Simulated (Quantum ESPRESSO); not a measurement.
# MoS2: zone-centre phonons under several settings

```
CELL_PARAMETERS angstrom
3.19000 0.00000 0.00000
-1.59500 2.76262 0.00000
0.00000 0.00000 20.00000
ATOMIC_POSITIONS crystal
Mo 0.33333 0.66667 0.50000
S 0.66667 0.33333 0.57800
S 0.66667 0.33333 0.42200
```

All runs used Quantum ESPRESSO 7.5; k mesh 10 × 10 × 1; given cell, atoms relaxed; no spin polarisation; cutoff 612 eV; occupations smeared at first, fixed for the response.

```csv
level,potentials,lowest optical mode without the field (cm⁻¹),highest optical mode without the field (cm⁻¹),Born charge of atom 1 (e)
LDA,GBRV 1.5 LDA,?,?,?
PBE,GBRV 1.5 PBE,276,457,-0.68
```

What stands in the row left open?

Lowest optical mode without the field 284 cm⁻¹; highest optical mode without the field 468 cm⁻¹; Born charge of atom 1 -0.76 e.

Caveats: on a mesh that holds Γ this program's dielectric tensor can be off by some percent beyond the error of the mesh.

For the row left open. Caveat: the mesh is thin for the dielectric tensor, Born charges and intensities, which usually come out too large; on a mesh that holds Γ this program's dielectric tensor can be off by some percent beyond the error of the mesh.

Wall-clock times: PBE phonon run, 45 min; LDA phonon run, 49 min. They ran on one thread of AMD EPYC 7571. Each time covers all that its run computed. The hosts were shared with other jobs.
